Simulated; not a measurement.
Computed with DFT PBE, scalar-relativistic, plane waves, PAW. All cells share a 420 eV cutoff and Γ-centred k meshes spaced at most about 0.3 Å⁻¹ (about 0.25 or finer for metals, 2π included). No spin polarisation in the final relaxations.

Temperature and zero-point effects are left out. All come from trial cells, and lower structures may exist.

Question: These unrelaxed guesses for BaNaF are each relaxed within their symmetry. Order them by the energy at which they end, lowest first.
1.

Space group P-6m2 (No. 187). a = 4.427 Å, b = 4.427 Å, c = 4.370 Å, α = 90.00°, β = 90.00°, γ = 120.00°
```json
{"atom": "Na", "site": "1a", "symmetry": "-6m2", "x": "0.0000", "y": "0.0000", "z": "0.0000"}
{"atom": "Ba", "site": "1d", "symmetry": "-6m2", "x": "0.3333", "y": "0.6667", "z": "0.5000"}
{"atom": "F", "site": "1f", "symmetry": "-6m2", "x": "0.6667", "y": "0.3333", "z": "0.5000"}
```

2.

Space group P6_3/mmc (No. 194). a = 4.494 Å, b = 4.494 Å, c = 7.892 Å, α = 90.00°, β = 90.00°, γ = 120.00°
```
atom  site  symmetry       x       y       z
  Na    2d      -6m2  0.3333  0.6667  0.7500
  Ba    2a      -3m. 0.0000  0.0000  0.5000
   F    2c      -6m2  0.3333  0.6667  0.2500
```

3.

Space group P4/nmm:1 (No. 129). a = 4.173 Å, b = 4.173 Å, c = 7.175 Å, α = 90.00°, β = 90.00°, γ = 90.00°
```tsv
atom	site	symmetry	x	y	z
Na	2a	-4m2	0.5000	0.5000	0.0000
Ba	2c	4mm	0.5000	0.0000	0.8130
F	2c	4mm	0.0000	0.5000	0.6529
```

4.

Space group P4/mmm (No. 123). a = 4.089 Å, b = 4.089 Å, c = 4.257 Å, α = 90.00°, β = 90.00°, γ = 90.00°
| atom | site | symmetry | x | y | z |
| --- | --- | --- | --- | --- | --- |
| Na | 1a | 4/mmm | 0.0000 | 0.0000 | 0.0000 |
| Ba | 1c | 4/mmm | 0.5000 | 0.5000 | 0.0000 |
| F | 1d | 4/mmm | 0.5000 | 0.5000 | 0.5000 |

Answer: 1 (ends in P-6m2, 0 meV/atom), 3 (ends in P4/nmm, 111 meV/atom), 4 (ends in P4/mmm, 174 meV/atom), 2 (ends in P6_3/mmc, 0.39 eV/atom).

Cells relaxed within their symmetry can be saddle points. Some structure types and database cells were kept out of the candidates from the start, so a known form may be missing.

Time and hardware: 4 of the runs behind this (PBE cell relaxation; inputs of 3 to 6 atoms) needed 82 s to 3.1 min of wall time each, on one thread of Intel Xeon Platinum 8259CL (Skylake/Cascade Lake). Launch command: `dft run input.yaml --threads 1 --pin off --max-ram 2560MiB --backend cpu --events-out ev --progress --plain --runs-dir out`. The hosts were shared with other jobs. The program was a development build.
